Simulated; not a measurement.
All numbers below come from DFT PBE, scalar-relativistic, plane waves, PAW. All cells share a 420 eV cutoff and Γ-centred k meshes spaced about 0.3 Å⁻¹ or finer (0.25 for metals, 2π included). No spin polarisation.

Temperature and zero-point effects are left out.

Two relaxed structures of Be₃Te₂O:

A.

```yaml
crystal:
  lattice:
    - [-1.86117, 5.49512, 2.43121]
    - [1.86117, -5.49512, 2.43121]
    - [1.86117, 5.49512, -2.43121]
  atoms:
    - { symbol: Be, position: [0.93533, 0.81241, 0.12292] }
    - { symbol: Be, position: [0.68949, 0.81241, 0.87708] }
    - { symbol: Be, position: [0.15882, 0.65882, 0.50000] }
    - { symbol: Te, position: [0.66429, 0.00288, 0.66141] }
    - { symbol: Te, position: [0.34146, 0.00288, 0.33859] }
    - { symbol: O, position: [0.99061, 0.99061, 0.00000] }
```

B.

```yaml
crystal:
  lattice:
    - [6.18934, 0.00000, 0.00000]
    - [-3.09467, 5.36013, 0.00000]
    - [0.00000, 0.00000, 5.68587]
  atoms:
    - { symbol: Be, position: [0.74945, 0.00000, 0.00000] }
    - { symbol: Be, position: [0.00000, 0.74945, 0.00000] }
    - { symbol: Be, position: [0.25055, 0.25055, 0.00000] }
    - { symbol: Te, position: [0.33333, 0.66667, 0.00000] }
    - { symbol: Te, position: [0.66667, 0.33333, 0.00000] }
    - { symbol: O, position: [0.00000, 0.00000, 0.00000] }
```

Task: Which would you expect to be lower, and how large is the difference?

Result: B is lower, by 67 meV/atom. A has space group Imm2 (No. 44), 16.6 Å³/atom and a gap of 0.40 eV on its mesh; B has space group P-62m (No. 189), 31.4 Å³/atom and a gap of 2.31 eV. Counting O or Te atoms around Be (for each partner element, those within 1.25 times its shortest distance or 1.15 times the sum of covalent radii, where it is the nearest in units of that sum or under 1.3; a plus sign parts groups by distance over the sum of covalent radii; a slash parts the counts of unlike sites), A has Be 2+2/4 and B has Be 3. In A, Be on a site of symmetry m is surrounded by 1 O at 1.60 Å and 3 Te at 2.43–2.54 Å; around Te lie 4 Be at 2.43–2.54 Å; O is surrounded by 2 Be at 1.60 Å and 2 Be at 2.03 Å; 1 more site not described. In B, Be is surrounded by 1 O at 1.55 Å and 2 Te at 2.36 Å; around Te lie 3 Be at 2.36 Å; around O lie 3 Be at 1.55 Å. Both come from trial cells of a structure search, whose lowest cell (Cm, 18.6 Å³/atom) lies 88 meV/atom below the lower of the two.

No dispersion correction is applied, so the spacing and binding between layers, chains or molecules are poorly described (P-62m), and this can change margins and order among such cells. These runs have no spin–orbit coupling, which can matter for Te. Kohn–Sham gaps at this level usually fall short of measured ones. The missing spin–orbit coupling can work the other way here. With atoms moved at random, A (by 155 meV/atom) fell into a lower structure. B had no clear such test and can be a saddle point. Some types were kept out of the candidates beforehand, so the set may lack a known form.

Time and hardware: 3 of the runs behind this (PBE cell relaxation; inputs of 6 atoms) took 3.7 to 16 min of wall time each, on one thread of Intel Xeon at 2.5 GHz (Skylake/Cascade Lake). Launch command: `dft run input.yaml --threads 1 --pin off --max-ram 2560MiB --backend cpu --events-out ev --progress --plain --runs-dir out`. The hosts were shared with other jobs. The program was a development build.
